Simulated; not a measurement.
## An added H started as a split pair with a K atom in cubic perovskite KNbO3, 41 atoms, charge 0

These are results of DFT, PBEsol, PAW, plane waves, not measurements.

Command:

```sh
dft run in.yaml --threads 8 --pin off --max-ram 13300MiB --runs-dir r --events-out ev --progress --plain
```

The input less its lattice and atoms (starting moments on atoms near the defect: 1 μB in all):

```yaml
crystal:
  symmetry: { detect: false }
kpoints:
  mp_grid: { grid: [1, 1, 1], shift: [0.25, 0.25, 0.25] }
hamiltonian:
  xc: pbesol
magnetization:
  spin_polarized: true
scf:
  occupations: { method: fermi_dirac, width: 0.01 }
relax:
  f_tol: 0.03
  max_steps: 80
  escape_saddle: false
  adjacent_minimum: "off"
output:
  forces: true
  eigenvalues: true
  populations: true
```

Start:

```xyz
41
Lattice="7.9730 0.0000 0.0000 0.0000 7.9730 0.0000 0.0000 0.0000 7.9730" Properties=species:S:1:pos:R:3 pbc="T T T"
K     7.9614    0.0262    7.9167
K     0.0257    7.9652    3.9917
K     7.9557    4.0202    0.0176
K     0.0045    3.9991    4.0114
K     3.9970    7.9554    7.9582
K     3.9744    7.9296    4.0447
K     3.9668    3.9833    7.9609
K     3.0323    3.1171    3.9293
Nb    1.9802    2.0222    2.0020
Nb    1.9830    1.9763    5.9788
Nb    1.9886    5.9786    2.0078
Nb    2.0160    5.9947    5.9812
Nb    5.9726    1.9862    1.9926
Nb    6.0018    2.0096    5.9429
Nb    5.9759    5.9655    1.9964
Nb    5.9867    5.9940    5.9835
O     1.9889    1.9800    0.0405
O     1.9893    1.9956    3.9661
O     1.9831    5.9600    0.0197
O     1.9933    5.9641    4.0175
O     5.9656    1.9650    0.0051
O     5.9709    1.9956    3.9664
O     5.9851    5.9818    0.0097
O     5.9829    5.9558    3.9805
O     7.9302    1.9866    1.9659
O     7.9507    2.0110    5.9990
O     7.9701    5.9825    1.9959
O     7.9592    5.9759    5.9644
O     3.9908    1.9589    1.9735
O     4.0001    1.9919    5.9867
O     4.0088    5.9894    1.9815
O     3.9881    5.9287    5.9890
O     1.9938    7.9476    1.9938
O     2.0110    0.0103    5.9865
O     1.9734    3.9643    2.0336
O     1.9905    3.9901    5.9736
O     5.9853    0.0423    1.9940
O     5.9440    0.0070    6.0034
O     5.9412    3.9891    2.0021
O     5.9831    3.9903    5.9769
H     4.8918    4.8970    3.9685
```

Steps:

| step | energy less the first (eV) | largest force component (eV/Å) |
| --- | --- | --- |
| start | 0.000 | 21.005 |
| 1 | -5.571 | 11.034 |
| 2 | -9.162 | 4.945 |
| 3 | -10.747 | 2.720 |
| 4 | -11.586 | 1.150 |
| 5 | -11.798 | 0.314 |
| 6 | -11.874 | 0.458 |
| 7 | -11.933 | 0.648 |
| 8 | -11.976 | 0.216 |
| 9 | -11.993 | 0.172 |
| 10 | -12.001 | 0.075 |
| 11 | -12.006 | 0.078 |
| 12 | -12.009 | 0.082 |
| 13 | -12.012 | 0.044 |
| 14 | -12.013 | 0.083 |
| 15 | -12.017 | 0.086 |
| 16 | -12.027 | 0.120 |
| 17 | -12.037 | 0.121 |
| 18 | -12.042 | 0.133 |
| 19 | -12.048 | 0.094 |
| 20 | -12.049 | 0.141 |
| 21 | -12.049 | 0.062 |
| 22 | -12.050 | 0.026 |

A structure on the way, about -12.01 eV from the start:

```
K Nb O H
1.0
     7.97296    0.00000    0.00000
     0.00000    7.97296    0.00000
     0.00000    0.00000    7.97296
K Nb O H
8 8 24 1
Direct
  0.99942 0.99492 0.99835
  0.99413 0.99286 0.49772
  0.00056 0.49112 0.99942
  0.99590 0.49186 0.49892
  0.49399 0.99526 0.99839
  0.48920 0.00939 0.49738
  0.49532 0.49236 0.99950
  0.48937 0.47704 0.49862
  0.23994 0.24888 0.24239
  0.23637 0.23514 0.74378
  0.25486 0.74888 0.25053
  0.25258 0.73492 0.74873
  0.74117 0.24749 0.24359
  0.73771 0.23837 0.74506
  0.75514 0.74738 0.23922
  0.75434 0.73875 0.76250
  0.24897 0.24426 0.00260
  0.24791 0.24406 0.50301
  0.24756 0.74420 0.00054
  0.25020 0.74458 0.50059
  0.74992 0.24525 0.00250
  0.74904 0.24487 0.50291
  0.74902 0.74912 0.00051
  0.72988 0.74790 0.50073
  0.99811 0.24226 0.25312
  0.99942 0.24584 0.75382
  0.99447 0.73994 0.25564
  0.99647 0.74541 0.74432
  0.49772 0.24234 0.25279
  0.49928 0.24616 0.75367
  0.49843 0.74118 0.25351
  0.50057 0.74512 0.74499
  0.24515 0.99230 0.25075
  0.24884 0.99582 0.75149
  0.24596 0.49190 0.25140
  0.24919 0.49516 0.75188
  0.74565 0.99255 0.24937
  0.74942 0.99523 0.75287
  0.74588 0.49436 0.24954
  0.75106 0.49680 0.75346
  0.60714 0.74107 0.50446
```

End:

```
K Nb O H
1.0
     7.97296    0.00000    0.00000
     0.00000    7.97296    0.00000
     0.00000    0.00000    7.97296
K Nb O H
8 8 24 1
Cartesian
  7.9661 7.8885 7.9569
  7.9315 7.8873 3.9662
  0.0071 3.9083 7.9671
  7.9424 3.9233 3.9731
  3.9205 7.8927 7.9485
  3.8710 0.0560 3.9582
  3.9289 3.9106 7.9583
  3.9004 3.8096 3.9676
  1.8885 1.8892 1.9255
  1.8853 1.8893 5.9235
  1.9745 5.8702 1.9767
  1.9984 5.8716 5.9488
  5.8879 1.8720 1.9184
  5.8867 1.8700 5.9157
  5.9619 5.8580 1.9116
  6.0077 5.8541 6.0864
  1.9867 1.9760 0.0217
  1.9768 1.9678 4.0117
  1.9767 5.9500 0.0075
  1.9921 5.9672 3.9930
  5.9790 1.9688 0.0237
  5.9761 1.9671 4.0113
  5.9647 5.9665 0.0091
  5.8217 5.9775 4.0011
  7.9655 1.9742 2.0158
  7.9658 1.9691 6.0109
  7.9486 5.9518 2.0229
  7.9522 5.9506 5.9431
  3.9858 1.9686 2.0143
  3.9859 1.9654 6.0032
  3.9877 5.9607 2.0113
  3.9976 5.9577 5.9322
  1.9852 7.9630 2.0065
  1.9854 7.9588 6.0027
  1.9949 3.9572 2.0201
  1.9943 3.9564 5.9963
  5.9785 7.9478 2.0069
  5.9879 7.9475 6.0129
  5.9830 3.9651 2.0048
  5.9949 3.9598 6.0207
  4.8410 5.9579 4.0757
```

Self-consistency was reached.

Time: 5.9 min of wall time on 8 threads of a Neoverse-N1 processor, on a host shared with other runs; peak host memory 1.5 GiB.

(1) How much energy did the relaxation gain, and which atom moved most?

The moment started at 1 μB and ended at 1.0 μB; no other spin state is shown. The one k point has no symmetry partners, which can distort the end along one axis.

Answers

(1) 12.05 eV in 22 steps, from a start with small random displacements (neighbours that lie too close to an added atom are first pushed off) (the gain also holds any tilting of the ideal host); atom 8 (K) moved 1.11 Å, the median atom 0.06 Å (drift of the whole cell removed).
